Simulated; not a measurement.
The calculation used DFT PBE, scalar-relativistic, plane waves, PAW. All cells share a 420 eV cutoff and Γ-centred k meshes spaced at most about 0.3 Å⁻¹ (about 0.25 or finer for metals, 2π included). No spin polarisation.

Each guess is relaxed in cell and atoms at zero pressure, on a coarse mesh first where it starts far from rest and then on a converged one. The steps can't lower the symmetry of the start, but it can rise. Energies are static (0 K, no zero-point motion).

Two unrelaxed guesses for Al2VN3:

A. (collinear spin from parallel moments)

Space group P-6m2 (No. 187). a = 3.116 Å, b = 3.116 Å, c = 9.032 Å, α = 90.00°, β = 90.00°, γ = 120.00°
```json
{"atom": "Al", "site": "2i", "symmetry": "3m.", "x": "0.6667", "y": "0.3333", "z": "0.6667"}
{"atom": "V", "site": "1e", "symmetry": "-6m2", "x": "0.6667", "y": "0.3333", "z": "0.0000"}
{"atom": "N", "site": "2h", "symmetry": "3m.", "x": "0.3333", "y": "0.6667", "z": "0.8333"}
{"atom": "N", "site": "1d", "symmetry": "-6m2", "x": "0.3333", "y": "0.6667", "z": "0.5000"}
```

B. (collinear spin from parallel moments)

Space group P-3m1 (No. 164). a = 3.296 Å, b = 3.296 Å, c = 8.074 Å, α = 90.00°, β = 90.00°, γ = 120.00°
| atom | site | symmetry | x | y | z |
| --- | --- | --- | --- | --- | --- |
| Al | 2d | 3m. | 0.3333 | 0.6667 | 0.3333 |
| V | 1a | -3m. | 0.0000 | 0.0000 | 0.0000 |
| N | 2d | 3m. | 0.3333 | 0.6667 | 0.8333 |
| N | 1b | -3m. | 0.0000 | 0.0000 | 0.5000 |

Question: Which guess leads to the lower structure, and by how much?

Answer: B ends lower, by 0.32 eV/atom. A: P-6m2 at 12.7 Å³/atom → P-6m2 at 8.8 Å³/atom; B: P-3m1 at 12.7 Å³/atom → P-3m1 at 8.5 Å³/atom. Counting N atoms around Al and V (those within 1.25 times the shortest such distance or 1.15 times the sum of covalent radii), the end of A and the end of B both have Al 6, V 6. End of A. Conventional cell: a = 2.809 Å, c = 7.767 Å. Around Al lie 6 N at 2.07 Å, 1 Al at 2.58 Å and 1 V at 2.59 Å; V is surrounded by 6 N at 2.09 Å, 2 Al at 2.59 Å and 6 V at 2.81 Å; N on a site of symmetry 3m is surrounded by 3 Al at 2.07 Å and 3 V at 2.09 Å; 1 more site not described. End of B. Conventional cell: a = 2.858 Å, c = 7.228 Å. Al has 6 N at 2.01–2.03 Å, 9 Al at 2.86–2.88 Å and 3 V at 2.94 Å; V is surrounded by 6 N at 2.10 Å, 6 V at 2.86 Å and 6 Al at 2.94 Å; N on a site of symmetry 3m is surrounded by 3 Al at 2.01 Å and 3 V at 2.10 Å; 1 more site not described.

Shaken at random and relaxed again, the end of A falls into a cell with space group R3m (No. 160), 0.38 eV/atom lower and the lowest form computed, so it is a saddle point or a shallow minimum. Shaken at random and relaxed again, the end of B falls into a cell with Al and V ordered on rock salt sites, space group P2_1/m (No. 11), 8 meV/atom lower, so it is a saddle point or a shallow minimum. Some structure types and database cells were kept out of the candidates from the start, so a known form may be missing.
